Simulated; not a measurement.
**What a trial cell of B3W relaxes into**

Level of theory: DFT r2SCAN, scalar-relativistic, plane waves, PAW. Cutoff 500 eV, Γ-centred k mesh, Gaussian smearing, no spin polarisation in the final step.

The start puts B3W on the BiF3 (D0_3) structure type (Fm-3m, No. 225), with W in place of Bi, B in place of F, at a guessed volume.

```xyz
4
Lattice="0.0000 2.7253 2.7253 2.7253 0.0000 2.7253 2.7253 2.7253 0.0000" Properties=species:S:1:pos:R:3 pbc="T T T"
B     2.7253    2.7253    2.7253
B     1.3627    1.3627    1.3627
B     4.0880    4.0880    4.0880
W     0.0000    0.0000    0.0000
```

Cell and atoms relax at zero pressure; the relaxation can't lower the symmetry of the start. After a coarse first stage the cell is made exact in the group found at 0.06 Å.

The zero of energy is the elements' standard structures at the same level; no fitted shifts are applied.

(1) Describe the relaxed structure.

(2) What are its volume, energy, density and gap?

Answers

(1) It keeps Fm-3m (No. 225). The result has the BiF3 (D0_3) structure. Conventional cell: a = 5.230 Å. Around B on Wyckoff site b (1 atom of the primitive cell) lie 8 B at 2.26 Å and 6 W at 2.62 Å; around B on Wyckoff site c (2 atoms of the primitive cell) lie 4 B at 2.26 Å, 4 W at 2.26 Å and 6 B at 2.62 Å; W has 8 B at 2.26 Å and 6 B at 2.62 Å.

```cif
data_structure
_symmetry_space_group_name_H-M 'Fm-3m'
_symmetry_Int_Tables_number 225
_cell_length_a 5.2302
_cell_length_b 5.2302
_cell_length_c 5.2302
_cell_angle_alpha 90.000
_cell_angle_beta 90.000
_cell_angle_gamma 90.000
_cell_volume 143.07
loop_
_atom_site_label
_atom_site_type_symbol
_atom_site_symmetry_multiplicity
_atom_site_Wyckoff_symbol
_atom_site_fract_x
_atom_site_fract_y
_atom_site_fract_z
_atom_site_occupancy
B1 B 4 b 0.50000 0.00000 0.00000 1
B2 B 8 c 0.25000 0.75000 0.75000 1
W1 W 4 a 0.00000 0.00000 0.00000 1
```

(2) The volume per atom is 8.94 Å³ and the density is 10.04 g/cm³. The energy over the elements is 1.53 eV/atom and the gap on the 16×16×16 mesh is 0 eV (a metal).

The final run used a 16×16×16 mesh on its 4-atom cell and 0.10 eV smearing. For metals, differences of a few meV/atom aren't resolved. Spin–orbit coupling is left out. A structure relaxed within its symmetry needn't be a true minimum.

Cost: 3 runs of about 0.64 core-minutes in all, on Arm Neoverse V2 (shared hosts).